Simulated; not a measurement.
Input

```yaml
crystal:
  lattice:
    - [5.4111348334, 0.0, 0.0]
    - [-2.7055674167, 4.686180229, 0.0]
    - [0.0, 0.0, 3.3170256529]
  atoms:
    - { symbol: Tl, position: [0.0, 0.0, 0.0] }
    - { symbol: Tl, position: [0.3333333333, 0.6666666667, 0.5] }
    - { symbol: Tl, position: [0.6666666667, 0.3333333333, 0.5] }
hamiltonian:
  xc: revpbe
  pseudopotentials:
    kind: paw
    paw:
      Tl: "pseudopotentials/Tl.paw"
basis:
  ecutwfc: 420
  fft_grid_basis: typed
kpoints:
  mp_grid: { grid: [7, 7, 10], shift: [0, 0, 0] }
magnetization:
  spin_polarized: false
scf:
  occupations: { method: fermi_dirac, width: 0.1 }
relax:
  max_steps: 60
  f_tol: 0.01
  cell: {}
output:
  write_density: true
  write_potential: true
  elf: true
  volumetric_format: npy
```

Output

```
Engine: dft, aarch64-unknown-linux-gnu
Pseudopotentials: kind: paw
Pseudopotential: Tl, paw, valence charge 13, recommended cutoff 420 eV (normal) 
Functional definition: revPBE
  parameter kappa = 1.245
  parameter beta = 0.06672455060314922
  exchange = pbe_x(kappa = kappa, mu = beta*pi^2/3)
  correlation = pbe_c(beta = beta)
Crystal: 3 atoms, lattice volume = 84.112 Å³
Basis set: ecut = 420 eV, 1661 PW (Γ), exchange–correlation on 80×80×48 points (8 copies of the dense FFT grid, shifted against one another)
Bands: 24, of which v1, the nominal top of the filled ones, is band 20 counted from 1 (19 counted from 0)
Symmetry: 24 space group operations
Space group: P6/mmm (ITA 191), of the structure as read, at distance tolerance 4.4e-5 Å
k-points: 48 of 490
Non-local potential: Tl, projectors of the file, l = 0: 2, l = 1: 2, l = 2: 2, l = 3: 1
PAW form: soft (Blöchl's): semilocal exchange-correlation on the pseudo side does not see the compensation charge
PAW frozen core: Tl, regenerated for the run's functional, and the local potential with it (the file was generated under x = pbe(κ = 0.804, μ = 0.2195149727645171), c = pbe(β = 0.06672455060314922))
PAW one-centre angular grid: Tl, 590 points (default); XC on 64 Gauss nodes
Initial density: superposition of atomic densities (neutral atoms: chi_scale 0, normalization atom), corrected by the library's trained network
Initial wavefunctions: pseudopotential atomic-orbital guess
Functional: x = revpbe(κ = 1.245, μ = 0.2195149727645171), c = pbe(β = 0.06672455060314922)
SCF iter   1: F=—  HF=-34364.159750 eV  |F-HF|=—  |Δ(HF+E_count)|=         —  Δρ=1.65e-3  dr2=2.45e-3  ethr=1.77e-3  ⟨swp⟩=5.8  Hψ=5117  notcnv=0
SCF iter   2: F=—  HF=-34364.156345 eV  |F-HF|=—  |Δ(HF+E_count)|=   3.41e-3  Δρ=8.49e-4  dr2=7.59e-4  ethr=6.29e-6  ⟨swp⟩=2.6  Hψ=2479  notcnv=0
SCF iter   3: F=—  HF=-34364.156229 eV  |F-HF|=—  |Δ(HF+E_count)|=   1.16e-4  Δρ=1.72e-4  dr2=5.92e-5  ethr=1.95e-6  ⟨swp⟩=2.0  Hψ=2091  notcnv=0
SCF iter   4: F=—  HF=-34364.156230 eV  |F-HF|=—  |Δ(HF+E_count)|=   1.27e-6  Δρ=4.87e-5  dr2=3.82e-6  ethr=1.52e-7  ⟨swp⟩=2.0  Hψ=1393  notcnv=0
SCF iter   5: F=—  HF=-34364.156230 eV  |F-HF|=—  |Δ(HF+E_count)|=   8.86e-7  Δρ=1.26e-5  dr2=1.77e-7  ethr=9.80e-9  ⟨swp⟩=2.2  Hψ=2020  notcnv=0
SCF iter   6: F=-34364.156230 eV  HF=-34364.156230 eV  |F-HF|=2.31e-9  |Δ(HF+E_count)|=   4.46e-8  Δρ=3.99e-6  dr2=1.34e-8  ethr=2.56e-10  ⟨swp⟩=7.0  Hψ=6982  notcnv=0
SCF 1 converged in 6 iterations: F = -34364.156230 eV  dr2 = 1.34e-8
relax step   1: F+E_penalty+E_count = -34364.15622963 eV  Δ(F+E_penalty+E_count) = +0.000e0 eV  max|allowed force component| = 1.172e-16 eV/Å  Δτ_max = 0.0000 Å  P = +5.765 GPa  Ω = 84.112 Å³  (6 SCF iters, dr2 threshold 1.00e-7 eV, accepted)
...
relax step   5: F+E_penalty+E_count = -34364.39402577 eV  Δ(F+E_penalty+E_count) = -2.875e-3 eV  max|allowed force component| = 3.084e-18 eV/Å  Δτ_max = 0.0000 Å  P = -0.003 GPa  Ω = 100.130 Å³  stress off target by 2.23e-2 GPa  SCF on the basis re-selected at this cell (its energy is not comparable with the rows above)  (6 SCF iters)
basis re-selected at this cell: Δ(F+E_penalty+E_count) = -2.875e-3 eV, ΔP = -0.026 GPa vs the last step (what re-selecting the basis moved, of the pressure what is left beyond the Pulay correction that the steps carried, after the strain that the cell walked since its last selection, with what the two solves' SCF thresholds leave and, on support functions, any second-order correction that the steps lacked; it is no measure of the basis error at this ecutwfc). This SCF's stress stands 2.23e-2 GPa from its target on what of the cell is left free (relax.cell.stress_tol is 5.00e-2 GPa) and its largest allowed force component is 3.08e-18 eV/Å (relax.f_tol is 1.00e-2 eV/Å): within both
SCF converged after 6 iterations
Free energy (F): -34364.394026 eV
Harris-Foulkes:  -34364.394026 eV  (|F-HF|=0.00e0)
Internal energy: -34364.339091 eV  (E = F + TS)
E sigma→0 (E₀):  -34364.366559 eV
Entropy (-TS):   -0.054935 eV (-18.312 meV/atom)
Fermi energy:    8.625003 eV
--- Per-component energies (eV) ---
  E_band       = -48.158709
  E_kinetic    = 998.568508
  E_local      = -2902.726427  (includes V_loc(G=0)·N_el)
  E_nonlocal   = 950.694690
  E_hartree    = 1073.069583
  E_xc         = -691.952414
  E_vxc        = -424.013820  (∫ρ·V_xc dr)
  E_paw        = -30523.292856  (= ΣΔE_a)
  E_vpaw       = -816.820702  (= ΣTr[D̂ρ^β])
  E_aug_tail   = 0.000101  (compensation charges beyond the density's cutoff)
  E_ewald      = -3268.909919
  E_core_change = 0.209642  (= ΣΔE_core)
  E_smearing   = -0.054935  (= −TS)
  E_closure    = -0.000000  (closes the sum)
  Σ components = -34364.394026   (vs F -34364.394026, Δ=0.00e0)
--- Forces (eV/Å), atoms counted from 1 ---
  atom   1  Tl     0.00000000     0.00000000     0.00000000
  atom   2  Tl     0.00000000     0.00000000     0.00000000
  atom   3  Tl    -0.00000000     0.00000000     0.00000000
  max |Σ_I F_I| component: 4.63e-18 eV/Å
--- Stress (GPa, compression-positive) ---
        0.007227       0.000000      -0.000000
        0.000000       0.007227       0.000000
       -0.000000      -0.000000      -0.022253
  P = ⅓ Tr σ = -0.0026 GPa (-0.026 kbar)
--- Band table (eV; the first three rows and the last of 48) ---
  k-point 0: bands = ["-3.3083", "-3.0523", "-3.0517", "-3.0517", "-3.0313", "-2.9210", "-2.9210", "-2.8948", "-2.8948", "-2.8641", "-2.8641", "-2.8599", "-2.8599", "-2.6680", "-2.6680", "-0.6132", "3.8933", "4.2093", "8.2250", "8.2250", "8.3831", "8.3831", "12.8543", "16.5304"]
  k-point 1: bands = ["-3.2740", "-3.0496", "-3.0496", "-3.0095", "-2.9952", "-2.9742", "-2.9742", "-2.9286", "-2.9286", "-2.8465", "-2.8465", "-2.8258", "-2.8258", "-2.6744", "-2.6744", "-0.4844", "3.9508", "4.3104", "8.3445", "8.3445", "8.5291", "8.5291", "11.6957", "16.4087"]
  k-point 2: bands = ["-3.1861", "-3.0559", "-3.0559", "-3.0427", "-3.0427", "-2.9853", "-2.9853", "-2.9019", "-2.8966", "-2.8486", "-2.8486", "-2.7835", "-2.7835", "-2.6846", "-2.6846", "-0.0946", "4.0889", "4.6152", "8.6844", "8.6844", "8.9574", "8.9574", "9.9027", "14.1858"]
  k-point 47: bands = ["-3.2171", "-3.1835", "-3.0819", "-3.0459", "-3.0449", "-3.0354", "-2.9630", "-2.9527", "-2.9012", "-2.8064", "-2.7920", "-2.6561", "-2.6399", "-2.6205", "-2.6168", "3.2989", "3.8977", "3.9001", "6.7023", "7.0790", "7.7068", "11.4809", "11.8826", "12.4689"]
--- Relaxed structure (4 steps of the walk, 4 accepted, 1 SCFs on fresh bases) ---
  F+E_penalty+E_count = -34364.39402577 eV   max|allowed force component| = 3.084e-18 eV/Å   (the final SCF, on the basis selected at the relaxed cell)
  cell:  # Å, volume = 100.1301 Å³
    - [5.728937604239737, 4.439937832145377e-33, 6.342768331636254e-34]
    - [-2.8644688021198683, 4.9614055019675725, -4.544633792197236e-34]
    - [9.720292468336451e-34, -9.720292468336454e-35, 3.5227807966131346]
  atoms:
    - { symbol: Tl, position: [-6.852934361927077e-35, -1.940742510396977e-35, -2.9232581547785666e-36] }
    - { symbol: Tl, position: [0.33333333333333326, 0.6666666666666665, 0.49999999999999994] }
    - { symbol: Tl, position: [0.6666666666666666, 0.33333333333333326, 0.49999999999999994] }
```

Time and hardware: the revPBE relaxation behind this (3 atoms in its input) took 13 s on 2 threads of Arm Neoverse V1. The host was shared with other jobs. The program was a development build.
